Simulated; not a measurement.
The cell is Ga2BiP, ordered on the zincblende lattice (R3m) with 4 atoms a cell; cell and atoms were relaxed with r2SCAN. The symmetry is R3m (No. 160, trigonal); a = 4.166 Å, c = 20.595 Å in the conventional setting, 25.80 Å³ an atom. P has 4 Ga at 2.36–2.49 Å; Bi has 4 Ga at 2.65–2.75 Å; Ga has 3 P at 2.49 Å and 1 Bi at 2.75 Å; Ga has 1 P at 2.36 Å and 3 Bi at 2.65 Å.

```xyz
4
Lattice="2.0831 1.2027 6.8650 -2.0831 1.2027 6.8650 0.0000 -2.4053 6.8650" Properties=species:S:1:pos:R:3 pbc="T T T"
P     0.0000    0.0000   -0.0028
Bi    0.0000    0.0000   10.3231
Ga    0.0000    0.0000   13.0711
Ga    0.0000    0.0000    2.3523
```

The questions ask for values computed with an electronic-structure code on this geometry. (Calculated; non-magnetic; the phase may be known or hypothetical.)

Problem. What gap does PBE give, and where are the band edges?

Solution. PBE gives no gap: the lowest nominally empty band dips 0.46 eV below the top of the last filled one (its bottom at F, the top at Γ), so the cell is a metal or semimetal at this level.

Problem. Estimate the gap with PBE+SOC on 8×8×8.

Solution. With PBE+SOC the bands overlap by 0.24 eV (counted from 1, band 46 peaks at k = (1/8, 1/4, 1/4) and band 47 bottoms out at F): no gap.

Problem. How does the gap change from PBE to r2SCAN (8×8×8)?

Solution. With r2SCAN the bands overlap by 0.35 eV (counted from 1, band 23 peaks at Γ and band 24 bottoms out at T): no gap.

Problem. What do these levels agree on?

Solution. No level opens a gap, but no hybrid is among them, and semilocal functionals can close a real gap.

Only the levels marked +SOC include spin-orbit coupling.

Coordinates of k points refer to the reciprocal vectors of the primitive cell of the runs.

Time and hardware: 5 timed runs behind this (inputs of 4 atoms) needed 26 s to 2.2 min of wall time each (median 62 s), on 2 threads of Arm Neoverse N1. Of these: PBE band structure, 26 s; r2SCAN single point, 52 s; PBE relaxation, 62 s; r2SCAN relaxation, 2 min. Launch command: `dft run input.yaml --threads 2 --pin off --max-ram 2211MiB --backend cpu --events-out ev --progress --plain --runs-dir out`. Each time covers all that its run computed. The hosts were shared, and the program was a development build.
